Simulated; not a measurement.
**Equation of state of palladium, omega (AlB2-type)**

Method: DFT, r2SCAN, plane waves (500 eV) with PAW, scalar-relativistic. The PAW files were generated under PBE, with cores re-solved for the functional.

The cell is scaled uniformly from the relaxed one, with fractional coordinates and shape fixed. Energies are extrapolated to zero smearing, pressures are those at the given smearing. Magnetic state: spin not included.

```
V (Å³/atom)  E − E₀ (meV/atom)  P (GPa)
     13.443              156.6    31.78
     14.054               63.0    18.44
     14.665               14.2     8.13
     15.276                0.0     0.17
     15.887               12.5    -5.97
     16.498               45.5   -10.67
     17.109               94.3   -14.26
```

Q: Fit a third-order Birch-Murnaghan equation.

A: V₀ = 15.27 Å³/atom, B₀ = 174 GPa, B₀′ = 5.5.

Time and hardware: 7 timed runs behind this (r2SCAN equation of state; inputs of 3 atoms) needed 18 to 28 s of wall time each (median 27 s), on one thread of Intel Xeon Platinum 8259CL (Skylake/Cascade Lake). The hosts were shared, and the program was a development build.
